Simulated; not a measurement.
## Rh: forces and stress of a distorted cell

This is elemental Rh in the ReO3 structure, strained and with atoms displaced.

Full-potential LAPW; functional PBE; scalar-relativistic, point nuclei. Occupations are Fermi–Dirac at 0.15 eV on a coarse k-mesh, 2×2×2 (half-step shift); the results hold for that mesh. In metals such a mesh can move stress, forces and moments by their own size. No spin polarisation. Atoms are numbered as listed.

```
Rh
1.0
     4.97236    0.13663    0.03083
     0.13663    4.80503    0.07325
     0.03083    0.07325    4.83111
Rh
4
Direct
  0.77205 0.54110 0.69188
  0.23024 0.56054 0.67489
  0.73516 0.07168 0.64426
  0.71625 0.54385 0.14827
```

Forces in eV/Å:
```
Rh1   1.277  0.829 -0.891
Rh2   2.189  0.767 -0.740
Rh3  -1.400 -1.531 -1.526
Rh4  -2.065 -0.065  3.158
```

Stress (GPa; xx, yy, zz, yz, xz, xy; compression positive): -3.39, -5.02, -2.81, 0.99, -1.19, 1.49.

```json
{"All-electron free energy E − TS (its zero hangs on the relativistic scheme and nucleus)": "-520750.300 eV", "Pressure": "-3.74 GPa", "Largest force": "3.774 eV/Å"}
```

**Question.** What does r2SCAN by all-electron PAW datasets generated for the cell without frozen cores, scalar-relativistic, point nucleus give for this geometry?

**Answer.** Relative to PBE, the pressure drops by 2.72 GPa to -6.46 GPa, and the forces move by 0.262 eV/Å (r.m.s. over the atoms).

```tsv
atom	Fx (eV/Å)	Fy (eV/Å)	Fz (eV/Å)
Rh1	1.508	0.730	-0.672
Rh2	1.931	0.720	-0.720
Rh3	-1.404	-1.354	-1.518
Rh4	-2.035	-0.097	2.910
```

**Question.** Switch to LDA (PW92) by all-electron full-potential LAPW, scalar-relativistic, point nucleus, all else held.

**Answer.** Compared with PBE, the pressure falls by 5.69 GPa to -9.43 GPa, and the forces move by 0.306 eV/Å (r.m.s. over the atoms).

Forces (eV/Å): Rh1 (1.430, 0.660, -0.641); Rh2 (1.916, 0.733, -0.718); Rh3 (-1.343, -1.291, -1.459); Rh4 (-2.004, -0.102, 2.819).
